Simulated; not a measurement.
AlGaAs2 as one 4-atom ordering on the zincblende lattice was relaxed with r2SCAN, strained in 2 ways (changes of length per length), its atoms relaxed again with r2SCAN, and run with PBE in a plane-wave code. Simulation only: spin-unpolarised, and no claim that this is the phase found in nature.

Epitaxial +3.05 % in the xy plane, free normal strain -2.85 %. Input:
```yaml
crystal:
  lattice:
    - [4.1379847317, 0.0, 0.0]
    - [0.0, 4.1379847317, 0.0]
    - [0.0, 0.0, 5.5010029209]
  atoms:
    - { symbol: Al, position: [0.0, 0.0, 0.0] }
    - { symbol: As, position: [0.0, 0.5, 0.2484194107] }
    - { symbol: Ga, position: [0.5, 0.5, 0.5] }
    - { symbol: As, position: [0.5, 0.0, 0.7515805893] }
kpoints:
  mp_grid: { grid: [6, 6, 4] }
  band_path:
    path:
      - [0.0, 0.0, 0.0]
      - [0.0, 0.5, 0.0]
      - [0.5, 0.5, 0.0]
      - [0.0, 0.0, 0.5]
      - [0.0, 0.5, 0.5]
      - [0.5, 0.5, 0.5]
    npoints: 1
hamiltonian:
  xc: pbe
scf:
  occupations: { method: fermi_dirac, width: 0.02 }
  n_extra_bands: 5
output:
  forces: true
  stress: true
  eigenvalues: true
```

Main results, then levels in eV from the Fermi energy at the points of the path (names of the unstrained zone, bands numbered from 0):
```
Crystal: 4 atoms, lattice volume = 94.193 Å³
Basis set: ecut = 420 eV, 1843 PW (Γ)
Symmetry: 8 space group operations
Space group: P-4m2 (ITA 115)
k-points: 30 of 144 (time reversal used)
Free energy (F): -14034.414474 eV
Fermi energy:    7.265368 eV
--- Forces (eV/Å), atoms counted from 1 ---
  atom   1  Al      0.00000      0.00000      0.00000
  atom   2  As      0.00000      0.00000    -0.05072
  atom   3  Ga      0.00000      0.00000      0.00000
  atom   4  As      0.00000      0.00000      0.05072
--- Stress (GPa, compression-positive) ---
       -0.908905       0.000000       0.000000
        0.000000      -0.908905       0.000000
        0.000000       0.000000       2.008810
  P = ⅓ Tr σ = 0.0637 GPa (0.637 kbar)
```
```tsv
point	band_19	band_20	band_21	band_22	band_23	band_24	band_25
Γ	-3.030	-0.566	-0.566	-0.338	0.338	0.931	1.325
X	-3.234	-3.228	-1.762	-1.688	2.122	2.362	5.138
M	-2.639	-2.639	-2.631	-2.608	1.167	1.167	1.236
Z	-2.185	-2.185	-1.998	-1.998	1.286	1.754	3.029
R	-1.690	-1.566	-1.243	-1.117	0.477	1.369	3.829
A	-3.720	-3.582	-3.389	-3.389	4.394	4.394	4.553
```

PBE gives a direct gap of 0.68 eV at Γ. At this geometry PBE finds +0.06 GPa, compression counted positive: its own equilibrium volume is larger.

Isotropic -2.67 % on every length. These blocks change:
```yaml
crystal:
  lattice:
    - [3.9082974667, 0.0, 0.0]
    - [0.0, 3.9082974667, 0.0]
    - [0.0, 0.0, 5.5111198924]
  atoms:
    - { symbol: Al, position: [0.0, 0.0, 0.0] }
    - { symbol: As, position: [0.0, 0.5, 0.2495261403] }
    - { symbol: Ga, position: [0.5, 0.5, 0.5] }
    - { symbol: As, position: [0.5, 0.0, 0.7504738597] }
```

```
Crystal: 4 atoms, lattice volume = 84.181 Å³
Basis set: ecut = 420 eV, 1667 PW (Γ)
Symmetry: 8 space group operations
Space group: P-4m2 (ITA 115)
k-points: 30 of 144 (time reversal used)
Free energy (F): -14034.174892 eV
Fermi energy:    8.847955 eV
--- Forces (eV/Å), atoms counted from 1 ---
  atom   1  Al      0.00000      0.00000      0.00000
  atom   2  As      0.00000      0.00000    -0.06859
  atom   3  Ga      0.00000      0.00000      0.00000
  atom   4  As      0.00000      0.00000      0.06859
--- Stress (GPa, compression-positive) ---
        9.548270       0.000000       0.000000
        0.000000       9.548270       0.000000
        0.000000       0.000000       9.461584
  P = ⅓ Tr σ = 9.5194 GPa (95.194 kbar)
```
```tsv
point	band_19	band_20	band_21	band_22	band_23	band_24	band_25
Γ	-3.298	-0.710	-0.656	-0.656	0.740	0.825	1.690
X	-4.042	-4.027	-1.826	-1.800	2.470	2.630	5.215
M	-3.300	-3.279	-3.279	-3.249	0.666	0.666	0.811
Z	-2.439	-2.439	-2.186	-2.186	1.374	1.779	3.057
R	-1.762	-1.749	-1.679	-1.651	0.673	1.689	3.863
A	-4.425	-4.212	-4.027	-4.027	3.875	3.875	4.592
```

The PBE gap is indirect, 1.32 eV (Γ to M), below the direct gap of 1.40 eV at Γ. The mean pressure at these positions is +9.52 GPa, compression counted positive.

Spin-orbit coupling is left out.

Cost: of two timed runs behind this (PBE single point; inputs of 4 atoms), the shorter took 2.9 s of wall time and the longer 3.2 s, on 4 threads (processor not recorded). The program was a development build.
